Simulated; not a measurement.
# Two states of CrBrO

```
Cr O Br
1.0
     3.88177   -0.00092   -0.02951
    -0.00077    3.21629   -0.02157
    -0.06386   -0.05578    8.55733
Cr O Br
2 2 2
Direct
  0.25885 0.25922 0.09986
  0.75348 0.75574 0.89921
  0.25681 0.75171 0.96276
  0.76994 0.26778 0.03093
  0.23932 0.75726 0.32406
  0.76303 0.25903 0.68239
```

Method: r2SCAN, with U_eff = 3.52 eV on Cr d (all-electron-ortho-atomic projectors); PAW, plane waves to 500 eV, 5×6×2 (shifted by 0, 0.5, 0.5 steps) mesh, fermi-dirac occupations (width 0.1 eV), atoms fixed.

State A: Cr1 up, Cr2 down (collinear spin). State B: Cr1 up, Cr2 up (collinear spin).

Question: Compare the two self-consistent states.

Answer: State B is lower by 6.7 meV an atom at zero smearing.

| state | free energy (meV/atom) | largest moment in a small sphere (μB) | net moment (μB/cell) | gap on mesh (eV) | pressure (GPa) | largest force (eV/Å) |
| --- | --- | --- | --- | --- | --- | --- |
| A | 6.7 | 2.52 | 0.00 | 2.40 | 4.2 | 1.97 |
| B | 0.0 | 2.54 | 6.00 | 2.01 | 4.2 | 1.97 |

Origin: a strained cell with displaced atoms, so it need not be a known compound. Caveats: an odd or shifted mesh can miss the band edges, so this level's true gap may be smaller; atoms or cell far from equilibrium.

Two timed runs behind this (inputs of 6 atoms) took 2 min of wall time each, on one thread (processor not recorded). The program was a development build.
